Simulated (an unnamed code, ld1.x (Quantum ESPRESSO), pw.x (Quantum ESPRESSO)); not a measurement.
# From atom to crystal: PAW potential for W (Z = 74)

tungsten, PAW, made with ld1.x (Quantum ESPRESSO) 7.5 (PBE, scalar-relativistic). Core [Kr] 4d10 4f14, reference 5s2 5p6 5d4 6s2 6p0. Waves: 5s (bound): rcut 1.55, rcutus 1.85 bohr; 6s (bound): rcut 1.55, rcutus 1.85 bohr; 5p (bound): rcut 2.00, rcutus 2.65 bohr; 6p (bound, empty): rcut 2.00, rcutus 2.65 bohr; 5d (bound): rcut 1.75, rcutus 2.05 bohr; 5d channel at 0.55 Ry: rcut 1.75, rcutus 2.05 bohr. Local part: all-electron potential smoothed inside 1.70 bohr (lloc = -2). Core correction: Bessel-smoothed model core inside 1.35 bohr. Augmentation charge: BESSEL, radius 1.65 bohr.

Atomic tests: largest excitation error: -118 meV (all-electron minus pseudo) for 5s2 5p6 5d2 6s0 6p0, out of 7 test configurations; lowest eigenvalue of the overlap operator: -0.33 (s channel); it is negative, so in a basis up to 400 Ry S is not positive definite.

Crystal test: bcc W in pw.x 7.5, no spin, 14³ k-points, Fermi–Dirac smearing 0.01 Ry, cutoffs 45/360 Ry. The lattice is a test structure that the element need not adopt, and mesh and smearing are coarse.

pw.x input:

```
&control
  calculation='scf', prefix='x', pseudo_dir='./', outdir='./tmp', tstress=.true., disk_io='none'
/
&system
  ibrav=0, nat=1, ntyp=1, ecutwfc=45, ecutrho=360, nbnd=15,
  occupations='smearing', smearing='fd', degauss=0.01
/
&electrons
  conv_thr=1e-09, mixing_beta=0.4, electron_maxstep=70
/
ATOMIC_SPECIES
W 1.0 W.UPF
CELL_PARAMETERS angstrom
  -1.59168867 1.59168867 1.59168867
  1.59168867 -1.59168867 1.59168867
  1.59168867 1.59168867 -1.59168867
ATOMIC_POSITIONS crystal
W 0.0000 0.0000 0.0000
K_POINTS automatic
14 14 14 0 0 0
```

```bash
pw.x < W.scf.in > W.scf.out
```

Question: How does the run end?

Answer: Failed (cdiaghg: S matrix not positive definite). The atomic test gives a lowest overlap eigenvalue of -0.33 in the s channel. The ghost test of this file was not conclusive. Its overlap operator is not positive definite. The log shows:

```
Message from routine setup:
     using ibrav=0 with symmetry is DISCOURAGED, use correct ibrav instead
     lattice parameter (alat)  =       5.2098  a.u.
     unit-cell volume          =     108.8506 (a.u.)^3
     number of electrons       =        14.00
     number of Kohn-Sham states=           15
     kinetic-energy cutoff     =      45.0000  Ry
     charge density cutoff     =     360.0000  Ry
     scf convergence threshold =      1.0E-09
     Exchange-correlation= SLA  PW   PBX  PBC
     number of k points=   104  Fermi-Dirac smearing, width (Ry)=  0.0100
     iteration #  1     ecut=    45.00 Ry     beta= 0.40
     Error in routine cdiaghg (46):
     S matrix not positive definite
```
